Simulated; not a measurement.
An input:

```yaml
crystal:
  lattice:
    - [-1.4058358675, 1.4058358675, 1.4058358675]
    - [1.4058358675, -1.4058358675, 1.4058358675]
    - [1.4058358675, 1.4058358675, -1.4058358675]
  atoms:
    - { symbol: Co, position: [0.0, 0.0, 0.0], spin: 1.841 }
hamiltonian:
  xc: pbe
  pseudopotentials:
    kind: paw
    paw:
      Co: "pseudopotentials/Co.paw"
basis:
  ecutwfc: 420
  fft_grid_basis: typed
kpoints:
  mp_grid: { grid: [26, 26, 26], shift: [0, 0, 0] }
magnetization:
  spin_polarized: true
scf:
  occupations: { method: fermi_dirac, width: 0.05 }
output:
  write_density: true
  write_potential: true
  elf: true
  volumetric_format: npy
```

and its output:

```
Engine: dft, x86_64-unknown-linux-gnu
Pseudopotentials: kind: paw
Pseudopotential: Co, paw, valence charge 17, recommended cutoff 420 eV (normal) 
Functional definition: PBE
  parameter kappa = 0.804
  parameter beta = 0.06672455060314922
  exchange = pbe_x(kappa = kappa, mu = beta*pi^2/3)
  correlation = pbe_c(beta = beta)
Crystal: 1 atoms, lattice volume = 11.114 Å³
Basis set: ecut = 420 eV, 225 PW (Γ)
Bands: 14, of which v1, the nominal top of the filled ones, is band 9 counted from 1 (8 counted from 0)
Symmetry: 48 space group operations
Space group: Im-3m (ITA 229), of the structure as read, at distance tolerance 2.2e-5 Å
Magnetic group: BNS 229.140 (UNI 1642), of the structure as read, at distance tolerance 2.2e-5 Å
k-points: 511 of 17576
Non-local potential: Co, projectors of the file, l = 0: 3, l = 1: 2, l = 2: 3, l = 3: 1
PAW form: soft (Blöchl's): semilocal exchange-correlation on the pseudo side does not see the compensation charge
PAW one-centre angular grid: Co, 590 points (default); XC on 64 Gauss nodes
Initial density: superposition of atomic densities (chi_scale 0.1, normalization cell)
Starting moments: Σ|m| = 1.841 μB on 1 of 1 site
Initial wavefunctions: pseudopotential atomic-orbital guess
Functional: x = pbe(κ = 0.804, μ = 0.2195149727645171), c = pbe(β = 0.06672455060314922)
SCF iter   1: F=—  HF=-5125.812163 eV  |F-HF|=—  |Δ(HF+E_count)|=         —  Δρ=1.28e-1 (↑1.47e-2 ↓1.28e-1)  dr2=1.23e0  dr2_m=3.51e-1  M=1.933 μB ∫|m|=1.989 μB  β_m=0.30  ethr=3.10e-3  ⟨swp⟩=5.3  Hψ=70982  notcnv=0
Mixer restart at iter 1: flushing history
SCF iter   2: F=—  HF=-5125.363011 eV  |F-HF|=—  |Δ(HF+E_count)|=   4.49e-1  Δρ=6.14e-2 (↑6.14e-2 ↓2.71e-2)  dr2=9.18e-2  dr2_m=1.76e-1  M=1.887 μB ∫|m|=1.964 μB  β_m=0.30  ethr=3.10e-3  ⟨swp⟩=2.8  Hψ=34930  notcnv=0  defer=484
SCF iter   3: F=—  HF=-5125.658484 eV  |F-HF|=—  |Δ(HF+E_count)|=   2.95e-1  Δρ=3.00e-2 (↑3.00e-2 ↓2.61e-2)  dr2=6.14e-3  dr2_m=7.44e-2  M=1.860 μB ∫|m|=1.949 μB  β_m=0.50  ethr=5.40e-4  ⟨swp⟩=2.6  Hψ=28244  notcnv=0  defer=487
SCF iter   4: F=—  HF=-5126.027637 eV  |F-HF|=—  |Δ(HF+E_count)|=   3.69e-1  Δρ=1.01e-2 (↑8.08e-3 ↓1.01e-2)  dr2=2.15e-2  dr2_m=1.21e-3  M=1.787 μB ∫|m|=1.912 μB  β_m=0.75  ethr=3.61e-5  ⟨swp⟩=2.3  Hψ=30080  notcnv=0  defer=482
SCF iter   5: F=—  HF=-5126.069933 eV  |F-HF|=—  |Δ(HF+E_count)|=   4.23e-2  Δρ=2.66e-3 (↑2.57e-3 ↓2.66e-3)  dr2=1.73e-3  dr2_m=2.33e-5  M=1.763 μB ∫|m|=1.903 μB  β_m=0.77  ethr=3.61e-5  ⟨swp⟩=2.0  Hψ=31030  notcnv=0  defer=507
SCF iter   6: F=—  HF=-5126.070662 eV  |F-HF|=—  |Δ(HF+E_count)|=   7.29e-4  Δρ=3.71e-4 (↑3.71e-4 ↓1.44e-4)  dr2=1.16e-5  dr2_m=2.81e-6  M=1.760 μB ∫|m|=1.902 μB  β_m=0.88  ethr=1.02e-5  ⟨swp⟩=2.1  Hψ=22659  notcnv=0  defer=504
SCF iter   7: F=—  HF=-5126.070670 eV  |F-HF|=—  |Δ(HF+E_count)|=   8.40e-6  Δρ=5.56e-5 (↑5.31e-5 ↓5.56e-5)  dr2=4.60e-8  dr2_m=2.66e-7  M=1.759 μB ∫|m|=1.902 μB  β_m=0.82  ethr=6.82e-8  ⟨swp⟩=2.1  Hψ=22564  notcnv=0  defer=504
SCF iter   8: F=—  HF=-5126.070670 eV  |F-HF|=—  |Δ(HF+E_count)|=   1.06e-7  Δρ=2.47e-5 (↑1.30e-5 ↓2.47e-5)  dr2=9.56e-8  dr2_m=9.83e-9  M=1.759 μB ∫|m|=1.902 μB  β_m=0.91  ethr=2.71e-10  ⟨swp⟩=2.2  Hψ=22072  notcnv=0  defer=504
SCF iter   9: F=-5126.070670 eV  HF=-5126.070670 eV  |F-HF|=2.27e-11  |Δ(HF+E_count)|=   5.54e-8  Δρ=1.65e-6 (↑1.65e-6 ↓1.27e-6)  dr2=1.35e-10  dr2_m=4.00e-11  M=1.759 μB ∫|m|=1.902 μB  ethr=2.71e-10  ⟨swp⟩=2.9  Hψ=44901  notcnv=0
SCF 1 converged in 9 iterations: F = -5126.070670 eV  dr2 = 1.35e-10
SCF converged after 9 iterations
Magnetization: 1.7592 μB (9.3796 up, 7.6204 down)
Absolute magnetization: 1.9027 μB (∫|ρ↑−ρ↓|, with the PAW one-centre terms)
Spin contamination: 0.0290 ħ² per cell (⟨S²⟩ above its minimum at these occupations)
Per-site moments (μB) at R_I (Å): [(1.8258225766946876, 1.0044288992152257)]
Free energy (F): -5126.070670 eV
Harris-Foulkes:  -5126.070670 eV  (|F-HF|=2.27e-11)
Internal energy: -5126.058084 eV  (E = F + TS)
E sigma→0 (E₀):  -5126.064377 eV
Entropy (-TS):   -0.012586 eV (-12.586 meV/atom)
Fermi energy:    18.533070 eV
--- Per-component energies (eV) ---
  E_band       = -252.864773
  E_kinetic    = 452.523614
  E_local      = -2865.260138  (includes V_loc(G=0)·N_el)
  E_nonlocal   = 454.443743
  E_hartree    = 1199.233781
  E_xc         = -158.717045
  E_vxc        = -204.789971  (∫ρ·V_xc dr)
  E_paw        = -1515.104807  (= ΣΔE_a)
  E_vpaw       = -488.249594  (= ΣTr[D̂ρ^β])
  E_aug_tail   = 0.000082  (compensation charges beyond the density's cutoff)
  E_ewald      = -2693.177314
  E_smearing   = -0.012586  (= −TS)
  E_closure    = 0.000000  (closes the sum)
  Σ components = -5126.070670   (vs F -5126.070670, Δ=0.00e0)
--- Band table (eV; the first three rows and the last of 1022) ---
  k-point 0 ↑: bands = ["-77.9890", "-41.0660", "-41.0660", "-41.0660", "9.2544", "15.4704", "15.4704", "15.4704", "16.5346", "16.5346", "43.4049", "43.4049", "43.4049", "48.3621"]
  k-point 1 ↑: bands = ["-77.9881", "-41.0704", "-41.0674", "-41.0659", "9.3158", "15.4553", "15.4698", "15.5005", "16.5193", "16.5358", "42.9284", "43.3097", "43.3408", "47.8088"]
  k-point 2 ↑: bands = ["-77.9858", "-41.0833", "-41.0718", "-41.0659", "9.4987", "15.4111", "15.4654", "15.5897", "16.4785", "16.5395", "41.7141", "42.9789", "43.1670", "47.1769"]
  k-point 510 ↓: bands = ["-75.6761", "-39.1296", "-39.1296", "-39.1296", "14.7288", "14.7288", "19.4525", "19.4525", "19.4525", "27.8525", "27.8525", "27.8525", "34.2065", "34.2065"]
```

Launched by

```sh
dft run input.yaml --threads 1 --pin off --max-ram 3584MiB --backend cpu --events-out ev --progress --plain --runs-dir out
```

On 1 thread of Intel(R) Xeon(R) Platinum 8259CL CPU @ 2.50GHz (Skylake/Cascade Lake) (shared host) this took about 23 s of wall time and 23 s of CPU time.
